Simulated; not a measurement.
How well defined is a computed U? YbTl₃ by linear response

```
CELL_PARAMETERS angstrom
4.61300 0.00000 0.00000
0.00000 4.61300 0.00000
0.00000 0.00000 4.61300
ATOMIC_POSITIONS crystal
Yb 0.00000 0.00000 0.00000
Tl 0.00000 0.50000 0.50000
Tl 0.50000 0.50000 0.00000
Tl 0.50000 0.00000 0.50000
```

Plane waves and PAW, scalar-relativistic (no spin–orbit coupling), 6×6×6 k-mesh, space group Pm-3m; spin: none. U acts on the Yb 4f shell and is computed by perturbation theory on the q mesh given, once.

Which U does each protocol give?


| functional | mode | start | q mesh | projectors | cutoff (eV) | U (eV) | occupation in the last response cycle | gap with U |
| --- | --- | --- | --- | --- | --- | --- | --- | --- |
| PBE | one shot | U = 0 | 2×2×2 | all electron orthogonalised atomic | 420 | Yb 4f: 7.56 | 13.75 | zero (metallic on this mesh) |
| PBE | one shot | U = 0 | 1×1×1 | all electron orthogonalised atomic | 420 | Yb 4f: 7.04 | 13.75 | zero (metallic on this mesh) |
| LDA | one shot | Yb 6 eV | 2×2×2 | all electron orthogonalised atomic | 420 | Yb 4f: 13.97 | 13.94 | zero (metallic on this mesh) |
| PBE | one shot | U = 0 | 2×2×2 | all electron atomic | 420 | Yb 4f: 7.87 | 13.79 | zero (metallic on this mesh) |

U is the difference of the inverse responses of the shell's occupation to a shift of its level, χ0⁻¹ − χ⁻¹. For the run that gives 7.04 eV: 1/(-0.5759) − 1/(-0.114) = -1.74 + 8.77 = 7.03 eV (rounding, and the run's inverting the responses of all sites together, shift the last digit). χ0 is the response at fixed potentials; the self-consistent χ is smaller in size, because the electrons' repulsion opposes the change. With all else alike, changing the q mesh from 2×2×2 to 1×1×1 moves U by -0.52 eV; changing the projectors from all electron orthogonalised atomic to all electron atomic moves U by +0.31 eV. Values over 10 eV mark a shell too full or too rigid for the method, not a stronger repulsion: a start from a large U pushes the shell to whole filling, where it hardly responds. The values for Yb 4f under 10 eV spread over 0.8 eV, so a U holds for its own projectors and protocol alone. Of 5 runs of this kind 1 is left out: 1 didn't converge.

Caveats: U still moves with the q mesh, and no finer one shows it settled; a nearly full, half-full or empty shell responds weakly, so its U is sensitive; an open f shell is run without spin, which isn't its ground state (for Yb and Ce it stands in for a mixed valence); filled bands differ between k-points; near a full or half-full shell U depends strongly on the state from which it is measured; the cell was built on a prototype listed for this compound, which may not be its ambient form.

Time and hardware: 4 timed runs behind this (inputs of 4 atoms) needed 6.7 to 17 s of wall time each, on 4 threads of Intel Xeon 6975P-C (Granite Rapids). Launch command: `dft run input.yaml --threads 4 --pin off --max-ram 6144MiB --backend cpu --events-out ev --progress --plain --runs-dir out`. The hosts were shared, and the program was a development build.
